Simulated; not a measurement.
# GeSi: a single-point run

Wanted: a converged single-point run for GeSi, and a check of what comes out. The structure is shown as the input types it. The cell is built on a prototype (h-MgO type) and needn't be the phase found in nature.

Method: density functional or hybrid calculation with the settings of its input, plane waves.

1 further run of the same task is left out (it didn't finish).

## Step 1: Starting point

It takes space group P6_3/mmc (No. 194, hexagonal). The conventional cell has a = 4.181 Å, b = 4.181 Å, c = 5.521 Å, α = 90.00°, β = 90.00°, γ = 120.00°. Around Ge (site symmetry -6m2) lie 5 Si at 2.41 to 2.76 Å. Si (site symmetry -6m2) has 5 Ge at 2.41 to 2.76 Å as nearest neighbours.

As a file:

```cif
data_structure
_symmetry_space_group_name_H-M 'P6_3/mmc'
_symmetry_Int_Tables_number 194
_cell_length_a 4.1813
_cell_length_b 4.1813
_cell_length_c 5.5207
_cell_angle_alpha 90.000
_cell_angle_beta 90.000
_cell_angle_gamma 120.000
_cell_volume 83.59
loop_
_atom_site_label
_atom_site_type_symbol
_atom_site_symmetry_multiplicity
_atom_site_Wyckoff_symbol
_atom_site_fract_x
_atom_site_fract_y
_atom_site_fract_z
_atom_site_occupancy
Ge1 Ge 2 c 0.33333 0.66667 0.25000 1
Si1 Si 2 d 0.66667 0.33333 0.25000 1
```

## Step 2: The calculation

Contents of input.yaml:

```yaml
crystal:
  lattice:
    - [4.1812584869, 0.0, 0.0]
    - [-2.0906292435, 3.6210760695, 0.0]
    - [0.0, 0.0, 5.5207042643]
  atoms:
    - { symbol: Ge, position: [0.3333333333, 0.6666666667, 0.25] }
    - { symbol: Ge, position: [0.6666666667, 0.3333333333, 0.75] }
    - { symbol: Si, position: [0.6666666667, 0.3333333333, 0.25] }
    - { symbol: Si, position: [0.3333333333, 0.6666666667, 0.75] }
kpoints:
  mp_grid: { grid: [6, 6, 2] }
hamiltonian:
  xc: { exchange: pbe, correlation: pbe, exx: { coeff: -0.2, omega: 0.1 } }
scf:
  occupations: { method: fermi_dirac, width: 0.02 }
  n_extra_bands: 5
output:
  forces: true
  stress: true
  eigenvalues: true
```

Launch:

```sh
$ dft run input.yaml --threads 4 --pin off --max-ram 3686MiB --backend cpu --events-out ev --progress --plain --runs-dir out
```

The log of the run:

```text
Error: invalid value for `hamiltonian.xc.exx.coeff`: must be finite and in (0, 1]; got -0.2
```

Wall time 0.05 s (4 threads of Arm Neoverse N1, shared host); peak memory 0.03 GiB.

## Step 3: Reading the log

The run ended at the input check. The line that matters: «invalid value for `hamiltonian.xc.exx.coeff`: must be finite and in (0, 1]; got -0.2»

Look at the input: hamiltonian.xc.exx.coeff is -0.2. The number typed is not permitted for that setting.

What to do: set hamiltonian.xc.exx.coeff to 0.15.

## Step 4: Again, with the input mended

Besides the cure, the input differs in hamiltonian.xc.

input.yaml: that of step 2 with these lines changed.

```diff
@@ -13,3 +13,3 @@
 hamiltonian:
-  xc: { exchange: pbe, correlation: pbe, exx: { coeff: -0.2, omega: 0.1 } }
+  xc: { exchange: pbe, correlation: pbe, exx: { coeff: 0.15, omega: 0.3 } }
 scf:
```

Launch:

```sh
$ dft run input.yaml --threads 4 --pin off --max-ram 3686MiB --backend cpu --events-out ev --progress --plain --runs-dir out
```

Excerpt of the output:

```text
[...]
Basis set: ecut = 420 eV, 1633 PW (Γ), exchange–correlation on 60×60×80 points (8 copies of the dense FFT grid, shifted against one another)
[...]
k-points: 14 of 72
[...]
SCF iter   1: F=—  HF=-9859.527845 eV  |F-HF|=—  |Δ(HF+E_count)|=         —  Δρ=4.09e-3  dr2=1.93e-2  ethr=1.77e-3  ⟨swp⟩=7.5  Hψ=1354  notcnv=0
preconditioner: auto → none  [insulator: Δε(μ)=0.110 eV  Ē_g=18.850 eV  σ=0.020 eV  W_gap=0.57  n_scr=22 (ndim 8)  ℏωp=24.4 eV  f_vac=0.021  D(μ)=4.16/eV (n_scr^D=34)]
SCF iter   2: F=—  HF=-9859.522111 eV  |F-HF|=—  |Δ(HF+E_count)|=   5.73e-3  Δρ=1.48e-3  dr2=2.24e-3  ethr=5.35e-5  ⟨swp⟩=4.3  Hψ=776  notcnv=0  defer=8
[...]
SCF iter   2: F=—  HF=-9860.873024 eV  |F-HF|=—  |Δ(HF+E_count)|=   1.20e-8  Δρ=3.73e-6  dr2=1.66e-8  ethr=8.31e-10  ⟨swp⟩=4.0  Hψ=933  notcnv=0
SCF iter   3: F=-9860.873024 eV  HF=-9860.873024 eV  |F-HF|=3.15e-9  |Δ(HF+E_count)|=   1.05e-7  Δρ=2.95e-6  dr2=4.77e-9  ethr=2.04e-11  ⟨swp⟩=4.8  Hψ=1010  notcnv=0  defer=4
[...]
Free energy (F): -9860.873024 eV
[...]
E sigma→0 (E₀):  -9860.870700 eV
[...]
Fermi energy:    7.864712 eV
[...]
  P = ⅓ Tr σ = 2.2409 GPa (22.409 kbar)
[...]
```

It took 24 s on 4 threads of Arm Neoverse N1, shared host; peak memory 1.2 GiB.

## Step 5: Outcome

```
                           quantity                      value
                          first try                    refused
                              cause         value out of range
                         second try   converged, 17 SCF cycles
energy (zero set by the potentials)              -9860.8730 eV
                           pressure                   2.24 GPa
                    gap on the mesh  none (metal on this mesh)
                      largest force                 0.000 eV/Å
```

What this shows: The mended input goes through in 17 SCF cycles.
